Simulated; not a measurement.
# CuO (F-43m): settings compared

The runs below take CuO through projected density of states, phonons, elastic constants, with PBE, PBEsol.

Program: an electronic-structure code. These are calculated values, not measurements. Logs are shortened: lines on timing, memory, paths and dates and some standing lists are left out, and cuts for length are marked.

**1. The structure**

The structure is cubic, space group F-43m (No. 216). Conventional cell: a = 4.655 Å, b = 4.655 Å, c = 4.655 Å, α = 90.00°, β = 90.00°, γ = 90.00°. Around Cu (site symmetry -43m) lie 4 O at 2.02 Å. O (site symmetry -43m) is surrounded by 4 Cu at 2.02 Å.

Measurements of this composition are mostly on another form, of space group No. 15.

**2. Projected density of states, PBE**

File input.yaml:

```yaml
crystal:
  lattice:
    - [0.0, 2.32725273, 2.32725273]
    - [2.32725273, 0.0, 2.32725273]
    - [2.32725273, 2.32725273, 0.0]
  atoms:
    - { symbol: Cu, position: [0.0, 0.0, 0.0] }
    - { symbol: O, position: [0.25, 0.25, 0.25] }
kpoints:
  mp_grid: { grid: [10, 10, 10] }
  band_path:
    path:
      - [0.0, 0.0, 0.0]
      - [0.5, 0.0, 0.5]
      - [0.5, 0.25, 0.75]
      - [0.375, 0.375, 0.75]
      - [0.0, 0.0, 0.0]
      - [0.5, 0.5, 0.5]
      - [0.625, 0.25, 0.625]
      - [0.5, 0.25, 0.75]
    npoints: 12
scf:
  occupations: { method: fermi_dirac, width: 0.05 }
hamiltonian:
  xc: pbe
  pseudopotentials: { kind: all_electron, lapw: { basis_error: 0.002 } }
output:
  forces: true
  stress: true
  eigenvalues: true
  fatbands: true
  dos: { projected: true, de: 0.1, e_range: [-14, 8] }
  populations: true
```

Potentials or basis: all-electron LAPW, scalar-relativistic.

Run with:

```
dft run input.yaml --threads 1 --pin off --max-ram 3072MiB --backend cpu --events-out ev --progress --plain --runs-dir out
```

Standard output:

```text
Warning: RAYON_NUM_THREADS=1 ignored (pool sized by the plan → 1); use --threads N
Cu: projections on atomic orbitals take those of the free atom 1s2 2s2 2p6 3s2 3p6 3d10 4s1, of charge +0.00 (hamiltonian.pseudopotentials.projection_atoms)
O: projections on atomic orbitals take those of the free atom 1s2 2s2 2p4, of charge +0.00 (hamiltonian.pseudopotentials.projection_atoms)
LAPW: plane waves up to 9.970 Å⁻¹, error target 2.0e-3 eV per atom; small_component_spin mean_spin; O in spheres of 0.905 Å, 8 of its electrons in bands, Dirac shells []; Cu in spheres of 1.111 Å, 19 of its electrons in bands, Dirac shells [] (how accurate: hamiltonian.pseudopotentials.lapw.basis_error, Limitations)
Engine: dft, x86_64-unknown-linux-gnu
Pseudopotentials: kind: all_electron
Pseudopotential: Cu, LAPW, valence charge 19, lapw/all_electron/scalar/gaussian/Cu, Koelling and Harmon's equation, gaussian nucleus
Pseudopotential: O, LAPW, valence charge 8, lapw/all_electron/scalar/gaussian/O, Koelling and Harmon's equation, gaussian nucleus
Functional definition: PBE
  parameter kappa = 0.804
  parameter beta = 0.06672455060314922
  exchange = pbe_x(kappa = kappa, mu = beta*pi^2/3)
  correlation = pbe_c(beta = beta)
Crystal: 2 atoms, lattice volume = 25.209 Å³
Basis set: ecut = 378.68835928402945 eV, 411 PW (Γ), exchange–correlation at level 2
Bands: 18, of which v1, the nominal top of the filled ones, is band 14 counted from 1 (13 counted from 0)
Symmetry: 24 space group operations
Space group: F-43m (ITA 216), of the structure as read, at distance tolerance 2.9e-5 Å
k-points: 47 of 1000 (time reversal used)
Non-local potential: Cu, projectors of the file, none
Non-local potential: O, projectors of the file, none
Initial density: superposition of atomic densities (chi_scale 0.1, normalization cell, long waves kept (reshape's long-wave potential 0.00 eV rms))
Initial wavefunctions: plane waves of lowest kinetic energy (no species holds an atomic orbital)
Functional: x = pbe(κ = 0.804, μ = 0.2195149727645171), c = pbe(β = 0.06672455060314922)
iter 1 solved again at ethr=2.35e-2 eV; its pass at ethr=1.00e-1 eV (dr2=6.35e0 eV) is discarded
SCF iter   1: F=—  HF=-47084.044752 eV  |F-HF|=—  |Δ(HF+E_count)|=         —  Δρ=1.44e-1  dr2=6.36e0  ethr=2.35e-2  ⟨swp⟩=2.0  Hψ=5266  notcnv=0
preconditioner: auto → LDOS  [metal: Δε(μ)=0.010 eV  Ē_g=12.945 eV  σ=0.050 eV  W_gap=0.05  n_scr=14 (ndim 8)  ℏωp=30.5 eV  f_vac=0.060  D(μ)=5.68/eV (n_scr^D=112)  β→1.0]
SCF iter   2: F=—  HF=-47082.305824 eV  |F-HF|=—  |Δ(HF+E_count)|=    1.74e0  Δρ=9.66e-2  dr2=2.89e0  ethr=2.35e-2  ⟨swp⟩=2.0  Hψ=2491  notcnv=0
SCF iter   3: F=—  HF=-47081.222201 eV  |F-HF|=—  |Δ(HF+E_count)|=    1.08e0  Δρ=3.66e-2  dr2=4.06e-1  ethr=1.07e-2  ⟨swp⟩=2.0  Hψ=2491  notcnv=0
iter 4 solved again at ethr=1.05e-4 eV; its pass at ethr=1.51e-3 eV (dr2=2.84e-2 eV) is discarded
SCF iter   4: F=—  HF=-47080.967848 eV  |F-HF|=—  |Δ(HF+E_count)|=   2.54e-1  Δρ=9.99e-3  dr2=2.85e-2  ethr=1.05e-4  ⟨swp⟩=2.0  Hψ=4225  notcnv=0
SCF iter   5: F=—  HF=-47080.975158 eV  |F-HF|=—  |Δ(HF+E_count)|=         —  Δρ=3.59e-3  dr2=3.94e-3  ethr=1.05e-4  ⟨swp⟩=2.1  Hψ=2541  notcnv=0
the basis was enlarged: its passes take 114.8 KiB over the memory plan, 1 of 1 planned eigensolver slots
SCF iter   6: F=—  HF=-47080.974073 eV  |F-HF|=—  |Δ(HF+E_count)|=   1.08e-3  Δρ=9.16e-4  dr2=2.63e-4  ethr=1.46e-5  ⟨swp⟩=2.0  Hψ=2341  notcnv=0
SCF iter   7: F=—  HF=-47080.973998 eV  |F-HF|=—  |Δ(HF+E_count)|=   7.47e-5  Δρ=5.51e-5  dr2=7.13e-7  ethr=9.73e-7  ⟨swp⟩=2.0  Hψ=2340  notcnv=0
SCF iter   8: F=-47080.973999 eV  HF=-47080.973999 eV  |F-HF|=3.34e-9  |Δ(HF+E_count)|=   8.30e-7  Δρ=8.31e-6  dr2=1.49e-8  ethr=2.64e-9  ⟨swp⟩=3.0  Hψ=2444  notcnv=0
SCF 1 converged in 8 iterations: F = -47080.973999 eV  dr2 = 1.49e-8
NSCF: frozen V_eff on 85 k-points
SCF converged after 8 iterations
Free energy (F): -47080.973999 eV
Harris-Foulkes:  -47080.973999 eV  (|F-HF|=3.34e-9)
Internal energy: -47080.950360 eV  (E = F + TS)
E sigma→0 (E₀):  -47080.962180 eV
Entropy (-TS):   -0.023639 eV (-11.819 meV/atom)
Fermi energy:    8.276773 eV
--- Per-component energies (eV) ---
  E_band       = -1502.038980
  E_kinetic    = 47847.093876
  E_xc         = -2070.297106
  E_electrostatic = -92857.747130  (all electrons and nuclei)
  E_smearing   = -0.023639  (= −TS)
  E_closure    = 0.000000  (closes the sum)
  E_atoms      = -47071.435960  (free atoms, spherical and without spin; not in F)
  Σ components = -47080.973999   (vs F -47080.973999, Δ=0.00e0)
  Basis errors (estimates in eV, not in F): energy 8.6e-4 per atom: plane waves 7.8e-4 (4.7e-4 summed), levels above the bands 4.1e-121, relativity 1.2e-7, radial functions 8.3e-5, core shells 2.0e-9; eigenvalues (radial functions only) 1.4e-5; not estimated: angular momenta, meshes, grids; target (lapw.basis_error) 2.0e-3; muffin-tin radii O 0.905 Å, Cu 1.111 Å
--- Forces (eV/Å), atoms counted from 1 ---
  atom   1  Cu    -0.00000000     0.00000000     0.00000000
  atom   2  O      0.00000000    -0.00000000    -0.00000000
  max |Σ_I F_I| component: 2.78e-17 eV/Å
--- Stress (GPa, compression-positive) ---
       -9.544167       0.000000      -0.000000
        0.000000      -9.544167       0.000000
       -0.000000       0.000000      -9.544167
  P = ⅓ Tr σ = -9.5442 GPa (-95.442 kbar)
--- Band table (eV; the first three rows and the last of 47) ---
  k-point 0: bands = ["-497.8674", "-103.6346", "-61.0105", "-61.0105", "-61.0105", "-10.0322", "3.8930", "3.8930", "3.8930", "6.4573", "6.4573", "8.9952", "8.9952", "8.9952", "9.1170", "22.0723", "22.0723", "22.0723"]
  k-point 1: bands = ["-497.8674", "-103.6345", "-61.0109", "-61.0105", "-61.0105", "-9.9828", "3.7439", "3.9203", "3.9203", "6.4489", "6.4489", "8.4947", "8.9376", "8.9376", "9.8168", "21.1938", "22.1466", "22.1466"]
  k-point 2: bands = ["-497.8674", "-103.6345", "-61.0120", "-61.0107", "-61.0107", "-9.8512", "3.4208", "3.9891", "3.9891", "6.4404", "6.4404", "7.9249", "8.7788", "8.7788", "10.8809", "19.5131", "22.2239", "22.2239"]
  k-point 46: bands = ["-497.8674", "-103.6342", "-61.0140", "-61.0130", "-61.0122", "-9.3253", "3.3255", "3.9380", "4.5286", "6.3205", "6.4220", "6.7586", "6.9492", "7.7113", "15.4918", "17.3423", "19.0915", "19.8695"]
--- Löwdin populations: 2 sites ---
  site symbol       q [e]
     0     Cu     27.9088
     1      O      8.9446
  spilling = 0.003964 (of n_electrons = 37.000000)
```

Run time: 48 s. Hardware: 1 thread of AMD EPYC (Zen 3), shared host; peak memory 0.31 GiB.

Results:

* Free energy: -47080.9740 eV
* Pressure: -9.5 GPa
* Band gap along the path: none (metal or under the smearing width)
* Loewdin charges: Cu +1.09; O -0.94 e

Levels at the corners of the path, in eV from the Fermi level:
```
point  band 11  band 12  band 13  band 14  band 15  band 16  band 17  band 18
    Γ    -1.82     0.72     0.72     0.72     0.84    13.80    13.80    13.80
    X    -1.62    -1.27    -1.01    -1.01     5.74     9.16    11.33    14.08
    W    -1.88    -1.52    -1.36    -0.54     7.44     9.06    10.78    11.29
    K    -1.74    -1.50    -0.98    -0.62     6.99     8.72    10.29    13.89
    Γ    -1.82     0.72     0.72     0.72     0.84    13.80    13.80    13.80
    L    -1.72    -1.64    -0.01    -0.01     5.77     7.59    13.46    13.46
    U    -1.74    -1.50    -0.98    -0.62     6.99     8.72    10.29    13.89
    W    -1.88    -1.52    -1.36    -0.54     7.44     9.06    10.78    11.29
```

States per cell in windows of 0.5 eV (zero at the Fermi level; states under -8 eV left out):
```tsv
from (eV)	total	Cu1 3d	O2 2p	Cu1 4s	O2 2s	Cu1 3s	Cu1 3p
-8.0	0.00	0.00	0.00	0.00	0.00	0.00	0.00
-7.5	0.00	0.00	0.00	0.00	0.00	0.00	0.00
-7.0	0.00	0.00	0.00	0.00	0.00	0.00	0.00
-6.5	0.00	0.00	0.00	0.00	0.00	0.00	0.00
-6.0	0.00	0.00	0.00	0.00	0.00	0.00	0.00
-5.5	1.33	0.23	0.90	0.18	0.01	0.00	0.00
-5.0	0.67	0.15	0.45	0.06	0.00	0.00	0.00
-4.5	2.68	0.97	1.64	0.05	0.00	0.00	0.00
-4.0	1.32	0.40	0.89	0.00	0.00	0.00	0.00
-3.5	0.00	0.00	0.00	0.00	0.00	0.00	0.00
-3.0	0.00	0.00	0.00	0.00	0.00	0.00	0.00
-2.5	0.09	0.09	0.00	0.00	0.00	0.00	0.00
-2.0	4.01	3.93	0.05	0.01	0.01	0.00	0.00
-1.5	1.59	1.38	0.14	0.01	0.03	0.00	0.00
-1.0	1.44	1.04	0.34	0.01	0.02	0.00	0.00
-0.5	1.78	1.11	0.61	0.02	0.01	0.00	0.00
0.0	0.94	0.52	0.40	0.01	0.00	0.00	0.00
0.5	0.16	0.08	0.07	0.00	0.00	0.00	0.00
1.0	0.00	0.00	0.00	0.00	0.00	0.00	0.00
1.5	0.02	0.00	0.00	0.01	0.00	0.00	0.00
2.0	0.04	0.00	0.01	0.02	0.01	0.00	0.00
2.5	0.05	0.00	0.01	0.03	0.01	0.00	0.00
3.0	0.07	0.00	0.02	0.05	0.01	0.00	0.00
3.5	0.10	0.00	0.02	0.06	0.01	0.00	0.00
4.0	0.12	0.00	0.02	0.08	0.01	0.00	0.00
4.5	0.16	0.00	0.03	0.10	0.01	0.00	0.00
5.0	0.20	0.00	0.03	0.12	0.01	0.00	0.00
5.5	0.29	0.00	0.03	0.15	0.01	0.00	0.00
6.0	0.33	0.00	0.03	0.15	0.01	0.00	0.00
6.5	0.32	0.00	0.03	0.13	0.01	0.00	0.00
7.0	0.29	0.00	0.02	0.08	0.00	0.00	0.00
7.5	0.11	0.00	0.01	0.01	0.00	0.00	0.00
```

Caveat: an odd number of electrons without spin polarisation forces a metal; a magnetic or distorted state may lie lower; the run has no spin polarisation; semilocal functionals often make such compounds metallic where correlation or magnetic order opens a gap, which also shifts bond lengths.

**3. Phonons, PBE**

File input.yaml:

```yaml
crystal:
  lattice:
    - [0.0, 2.32725273, 2.32725273]
    - [2.32725273, 0.0, 2.32725273]
    - [2.32725273, 2.32725273, 0.0]
  atoms:
    - { symbol: Cu, position: [0.0, 0.0, 0.0] }
    - { symbol: O, position: [0.25, 0.25, 0.25] }
kpoints:
  mp_grid: { grid: [10, 10, 10] }
scf:
  occupations: { method: fermi_dirac, width: 0.05 }
hamiltonian:
  xc: pbe
  pseudopotentials: { kind: all_electron, lapw: { basis_error: 0.002 } }
output: {}
phonons:
  method: fd
  supercell: [1, 1, 1]
```

Potentials or basis: all-electron LAPW, scalar-relativistic.

Run with:

```
dft run input.yaml --threads 1 --pin off --max-ram 3072MiB --backend cpu --events-out ev --progress --plain --runs-dir out
```

Standard output:

```text
Warning: RAYON_NUM_THREADS=1 ignored (pool sized by the plan → 1); use --threads N
LAPW: plane waves up to 10.303 Å⁻¹, error target 2.0e-3 eV per atom; small_component_spin mean_spin; O in spheres of 0.876 Å, 8 of its electrons in bands, Dirac shells []; Cu in spheres of 1.079 Å, 19 of its electrons in bands, Dirac shells [] (how accurate: hamiltonian.pseudopotentials.lapw.basis_error, Limitations)
[... 9 set-up lines as earlier in the session ...]
Crystal: 2 atoms, lattice volume = 25.209 Å³
Basis set: ecut = 404.4732847585977 eV, 459 PW (Γ), exchange–correlation at level 2
Bands: 18, of which v1, the nominal top of the filled ones, is band 14 counted from 1 (13 counted from 0)
[... 1 set-up line as earlier in the session ...]
k-points: 47 of 1000 (time reversal used)
[... 5 set-up lines as earlier in the session ...]
iter 1 solved again at ethr=2.54e-2 eV; its pass at ethr=1.00e-1 eV (dr2=6.85e0 eV) is discarded
SCF iter   1: F=—  HF=-47084.044680 eV  |F-HF|=—  |Δ(HF+E_count)|=         —  Δρ=1.49e-1  dr2=6.85e0  ethr=2.54e-2  ⟨swp⟩=2.0  Hψ=5256  notcnv=0
preconditioner: auto → LDOS  [metal: Δε(μ)=0.010 eV  Ē_g=12.945 eV  σ=0.050 eV  W_gap=0.05  n_scr=14 (ndim 8)  ℏωp=30.5 eV  f_vac=0.060  D(μ)=5.68/eV (n_scr^D=112)  β→1.0]
SCF iter   2: F=—  HF=-47082.332883 eV  |F-HF|=—  |Δ(HF+E_count)|=    1.71e0  Δρ=1.01e-1  dr2=3.14e0  ethr=2.54e-2  ⟨swp⟩=2.0  Hψ=2491  notcnv=0
SCF iter   3: F=—  HF=-47081.214714 eV  |F-HF|=—  |Δ(HF+E_count)|=    1.12e0  Δρ=3.83e-2  dr2=4.39e-1  ethr=1.16e-2  ⟨swp⟩=2.0  Hψ=2538  notcnv=0
iter 4 solved again at ethr=9.77e-5 eV; its pass at ethr=1.63e-3 eV (dr2=2.64e-2 eV) is discarded
[... 32 lines left out ...]
SCF iter   6: F=—  HF=-47080.973816 eV  |F-HF|=—  |Δ(HF+E_count)|=   3.25e-9  Δρ=1.55e-6  dr2=7.19e-10  ethr=1.11e-11  ⟨swp⟩=3.0  Hψ=8987  notcnv=0
SCF iter   7: F=-47080.973816 eV  HF=-47080.973816 eV  |F-HF|=6.11e-10  |Δ(HF+E_count)|=  5.82e-10  Δρ=9.98e-7  dr2=3.05e-10  ethr=5.53e-12 (applied; sched 2.66e-12)  ⟨swp⟩=2.0  Hψ=8533  notcnv=0
SCF 3 converged in 7 iterations: F = -47080.973816 eV  dr2 = 3.05e-10
SCF converged after 10 iterations
Free energy (F): -47080.973920 eV
Harris-Foulkes:  -47080.973920 eV  (|F-HF|=2.18e-11)
Internal energy: -47080.950281 eV  (E = F + TS)
E sigma→0 (E₀):  -47080.962101 eV
Entropy (-TS):   -0.023639 eV (-11.819 meV/atom)
Fermi energy:    8.276590 eV
--- Per-component energies (eV) ---
  E_band       = -1502.043604
  E_kinetic    = 47847.112079
  E_xc         = -2070.298614
  E_electrostatic = -92857.763746  (all electrons and nuclei)
  E_smearing   = -0.023639  (= −TS)
  E_closure    = 0.000000  (closes the sum)
  E_atoms      = -47071.435960  (free atoms, spherical and without spin; not in F)
  Σ components = -47080.973920   (vs F -47080.973920, Δ=0.00e0)
  Basis errors (estimates in eV, not in F): energy 8.8e-4 per atom: plane waves 7.9e-4 (4.8e-4 summed), levels above the bands 4.0e-121, relativity 7.6e-8, radial functions 8.4e-5, core shells 5.2e-9; eigenvalues (radial functions only) 8.5e-6; not estimated: angular momenta, meshes, grids; target (lapw.basis_error) 2.0e-3; muffin-tin radii O 0.876 Å, Cu 1.079 Å
--- Forces (eV/Å), atoms counted from 1 ---
  atom   1  Cu    -0.00000000     0.00000000    -0.00000000
  atom   2  O      0.00000000    -0.00000000     0.00000000
  max |Σ_I F_I| component: 1.85e-17 eV/Å
--- Band table (eV; the first three rows and the last of 47) ---
  k-point 0: bands = ["-497.8676", "-103.6348", "-61.0107", "-61.0107", "-61.0107", "-10.0324", "3.8929", "3.8929", "3.8929", "6.4572", "6.4572", "8.9951", "8.9951", "8.9951", "9.1170", "22.0723", "22.0723", "22.0723"]
  k-point 1: bands = ["-497.8676", "-103.6348", "-61.0111", "-61.0108", "-61.0108", "-9.9830", "3.7437", "3.9201", "3.9201", "6.4488", "6.4488", "8.4945", "8.9374", "8.9374", "9.8168", "21.1938", "22.1466", "22.1466"]
  k-point 2: bands = ["-497.8676", "-103.6347", "-61.0122", "-61.0109", "-61.0109", "-9.8514", "3.4206", "3.9889", "3.9889", "6.4402", "6.4402", "7.9248", "8.7786", "8.7786", "10.8808", "19.5131", "22.2238", "22.2238"]
  k-point 46: bands = ["-497.8676", "-103.6345", "-61.0142", "-61.0132", "-61.0124", "-9.3254", "3.3254", "3.9379", "4.5284", "6.3203", "6.4218", "6.7584", "6.9490", "7.7111", "15.4918", "17.3422", "19.0913", "19.8694"]
--- Phonons: 2 displaced members + reference (amplitude 0.01 Å, Σ member SCF iterations 14) ---
  symmetry images taken by strict's conditions (phonons.symmetry_images: auto; settled by no image being taken that strict refuses)
  ASR residual: 1.954e-4 → 0.000e0 eV/Å²; symmetrization residual: 1.181e-4 eV/Å²
  largest component of a force at the reference: 1.3e-16 eV/Å
  ASR residual per site (eV/Å²): 1.95e-4 1.71e-6
  Γ frequencies (cm⁻¹): 0.00 0.00 0.00 210.28 210.28 210.28
  density of states and harmonic sums: on the 23×23×23 q-mesh, interpolated from the force constants of a 1×1×1 supercell (no non-analytic term)
  largest difference from the sums on the solved wave vectors: F 5.92e-1 eV, S 8.50e-4 and C_V 2.58e-4 eV/K
  zero-point energy: 0.050716 eV/cell   skipped modes (ω ≤ 0): 3   left out of the sums: 4.11e-5 of the cell's modes: C_V's classical limit lies that fraction below 3 k_B per atom; for a crystal, a wire or a layer, F and S can be off by more, and a phonons.interpolated_qmesh denser along its periods is the remedy for the sampling
```

phdos.tsv:

```text
# omega_inv_cm	omega_thz	g_bin_mean(omega)[modes/inv_cm]
# format = dft-phdos/2
# interpolated_qmesh = 23 23 23
# force_constants_supercell = 1 1 1
# lo_to_splitting: not included (the non-analytic LO-TO correction is not applied to the interpolated dynamical matrix; polar crystals: no LO-TO splitting at GAMMA, and LO and other optical branches, acoustic branches and sound speeds, and with them the density of states and the thermodynamics, can be off between the wave vectors that the force constants were sampled on, most near GAMMA; a larger extent of the force constants narrows that region and is not shown to mend the acoustic slopes)
# g_bin_mean(omega): the modes in a bin one row spacing wide, centred on omega, divided by that spacing. A flat band (one whose frequency is the same at every q-point) is counted whole in the row whose bin holds it (on the edge of two bins, in the lower row). The modes of the run's own cell are the sum of g_bin_mean times the row spacing in inv_cm (a plain sum, not the trapezoid rule); for a one-atom cell on a GAMMA-only q-mesh every row is zero, so that sum is 0, not 3
0.000000	0.000000	1.915760e-8
0.420559	0.012608	4.980977e-7
0.841117	0.025216	1.877445e-6
1.261676	0.037824	4.176357e-6
1.682235	0.050432	7.394835e-6
2.102794	0.063040	1.153288e-5
[... 493 lines left out ...]
209.858803	6.291409	1.021866e-2
210.279362	6.304017	1.249654e-3
```

Run time: 3.4 min. Hardware: 1 thread of AMD EPYC (Zen 3), shared host; peak memory 0.52 GiB.

Results:

- Free energy: -47080.9739 eV
- Band gap on the k mesh: none (metal or under the smearing width)
- Highest phonon frequency at Γ: 210 cm⁻¹

Levels at points of the mesh, in eV from the Fermi level:
| k point | band 10 | band 11 | band 12 | band 13 | band 14 | band 15 | band 16 | band 17 | band 18 |
| --- | --- | --- | --- | --- | --- | --- | --- | --- | --- |
| (0.00, 0.00, 0.00) | -1.82 | -1.82 | 0.72 | 0.72 | 0.72 | 0.84 | 13.80 | 13.80 | 13.80 |
| (0.00, 0.00, -0.50) | -1.72 | -1.72 | -1.64 | -0.01 | -0.01 | 5.77 | 7.59 | 13.46 | 13.46 |
| (0.00, -0.50, -0.50) | -2.02 | -1.62 | -1.27 | -1.01 | -1.01 | 5.74 | 9.16 | 11.33 | 14.08 |

Phonon frequencies in cm⁻¹ (negative: imaginary):
| q point | frequencies |
| --- | --- |
| (0.000, 0.000, 0.000) | 0 0 0 210 210 210 |

Caveat: a metal's response needs a denser mesh; an odd number of electrons without spin polarisation forces a metal; a magnetic or distorted state may lie lower; the run has no spin polarisation; semilocal functionals often make such compounds metallic where correlation or magnetic order opens a gap, which also shifts bond lengths.

(Part 1 of 2 ends here.)
